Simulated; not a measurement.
The guess for Be₃Te₄ was proposed by analogy with related compounds (P6_3/m, No. 176). Its size is a guess.

```cif
data_structure
_symmetry_space_group_name_H-M 'P 1'
_symmetry_Int_Tables_number 1
_cell_length_a 9.7300
_cell_length_b 9.7300
_cell_length_c 3.7200
_cell_angle_alpha 90.000
_cell_angle_beta 90.000
_cell_angle_gamma 120.000
_cell_volume 305.00
loop_
_atom_site_label
_atom_site_type_symbol
_atom_site_fract_x
_atom_site_fract_y
_atom_site_fract_z
_atom_site_occupancy
Be1 Be 0.40600 0.17400 0.75000 1
Be2 Be 0.76800 0.59400 0.75000 1
Be3 Be 0.82600 0.23200 0.75000 1
Be4 Be 0.23200 0.40600 0.25000 1
Be5 Be 0.17400 0.76800 0.25000 1
Be6 Be 0.59400 0.82600 0.25000 1
Te1 Te 0.66667 0.33333 0.75000 1
Te2 Te 0.96900 0.29900 0.25000 1
Te3 Te 0.70100 0.67000 0.25000 1
Te4 Te 0.33000 0.03100 0.25000 1
Te5 Te 0.33333 0.66667 0.25000 1
Te6 Te 0.29900 0.33000 0.75000 1
Te7 Te 0.67000 0.96900 0.75000 1
Te8 Te 0.03100 0.70100 0.75000 1
```

All numbers below come from DFT PBE, scalar-relativistic, plane waves, PAW. Cutoff 420 eV, Gaussian smearing, Γ-centred meshes. Cell and atoms relax first on a coarse mesh, the cell is then made exact in the group found at 0.06 to 0.08 Å, and last on a converged mesh; the steps can't lower the symmetry of their start. No spin polarisation.

A guess keeps its type if space group and coordination stay and the shape of the cell changes little (axis ratios within about 15 %, angles within 6°); the volume may change.

Problem. Will the relaxed cell still be of the starting type?

Solution. It keeps its type. The symmetry stays P6_3/m (No. 176). The volume per atom grows by 27.0 %, from 21.8 to 27.7 Å³. The shortest distance goes from 2.21 Å (Be–Te) to 2.39 Å (Be–Te). The ratio c/a of the conventional cell changes by a factor of 0.96. Counting neighbours within 15 % of an atom's shortest distance, the start has Be 4, Te 3 and the end Be 4, Te 3.

The last run used a 6×6×8 mesh (in the run's order of axes) for its 14-atom cell and Gaussian smearing of 0.10 eV. Spin–orbit coupling, which can matter for Te, is left out. A structure relaxed within its symmetry needn't be a true minimum. Another cell of the same search, in Pmm2, lies 127 meV/atom lower, so this cell isn't the stable form at this level.

Cost: 3 of the runs behind this (PBE cell relaxation; inputs of 14 atoms) needed 68 s to 6.5 min of wall time each, on 1 to 4 threads of AMD EPYC 7R43 (Zen 3). Launch command of the longest: `dft run input.yaml --threads 1 --pin off --max-ram 2560MiB --backend cpu --events-out ev --progress --plain --runs-dir out`. The hosts were shared, and the program was a development build.
